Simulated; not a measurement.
Theory: DFT PBE, scalar-relativistic, plane waves, PAW. Cutoff 420 eV, Γ-centred meshes of about 0.25 Å⁻¹ or finer for metals and 0.3 Å⁻¹ for insulators (2π included), Gaussian smearing. No spin polarisation.

All energies are static (0 K, no zero-point motion).

Two forms of Zn₃S₅ were relaxed alike.

A.

Space group C2 (No. 5). a = 5.714 Å, b = 5.249 Å, c = 10.855 Å, α = 90.00°, β = 93.55°, γ = 90.00°
```json
{"atom": "Zn", "site": "4c", "symmetry": "1", "x": "0.9622", "y": "0.4936", "z": "0.7503"}
{"atom": "Zn", "site": "2a", "symmetry": "2", "x": "0.0000", "y": "0.0062", "z": "0.0000"}
{"atom": "S", "site": "4c", "symmetry": "1", "x": "0.2026", "y": "0.7494", "z": "0.6256"}
{"atom": "S", "site": "2b", "symmetry": "2", "x": "0.0000", "y": "0.1975", "z": "0.5000"}
{"atom": "S", "site": "4c", "symmetry": "1", "x": "0.2363", "y": "0.2552", "z": "0.8752"}
```

B.

Space group P-3m1 (No. 164). a = 3.803 Å, b = 3.803 Å, c = 11.964 Å, α = 90.00°, β = 90.00°, γ = 120.00°
| atom | site | symmetry | x | y | z |
| --- | --- | --- | --- | --- | --- |
| Zn | 2d | 3m. | 0.6667 | 0.3333 | 0.8753 |
| Zn | 1b | -3m. | 0.0000 | 0.0000 | 0.5000 |
| S | 1a | -3m. | 0.0000 | 0.0000 | 0.0000 |
| S | 2d | 3m. | 0.6667 | 0.3333 | 0.2213 |
| S | 2d | 3m. | 0.6667 | 0.3333 | 0.3974 |

Question: Which would you expect to be lower, and how large is the difference?

Answer: B is lower, by 12 meV/atom. A has space group C2 (No. 5), 20.3 Å³/atom and no gap on its mesh; B has space group P-3m1 (No. 164), 18.7 Å³/atom and no gap. Counting S atoms around Zn (those within 1.25 times the shortest such distance or 1.15 times the sum of covalent radii, 1.27 where that leaves under three), A has Zn 4 and B has Zn 6. A holds S–S units of three or more atoms (shortest 2.26 Å); B holds S–S pairs (shortest 2.11 Å). The denser one is the lower, and pressure would at first widen the difference. Both come from trial cells of a structure search, whose lowest cell (P1, 19.1 Å³/atom) lies 37 meV/atom below the lower of the two.

The k mesh leaves some 4 meV/atom of noise in the energy of each metallic cell. The zero gap of P-3m1 may come from the functional, which often closes small gaps, or the cell may be a true semimetal. B has imaginary phonons (to 130i cm⁻¹), so it is a saddle point at this level. Other cells relaxed within their symmetry can be saddle points. Some structure types and database cells were kept out of the candidates from the start, so a known form may be missing.

Wall times, where recorded: PBE cell relaxation (3 runs, 8 atoms), 2.5 to 9.3 min each on 1 to 4 threads; PBE phonon run, 36 min on 3 threads. They ran on Intel Xeon at 2.5 GHz (Skylake/Cascade Lake). Launch command of the longest: `dft run input.yaml --threads 3 --pin off --max-ram 7680MiB --backend cpu --events-out ev --progress --plain --runs-dir out`. The times give a sense of scale, and aren't a controlled comparison. The hosts were shared with other jobs. The program was a development build.
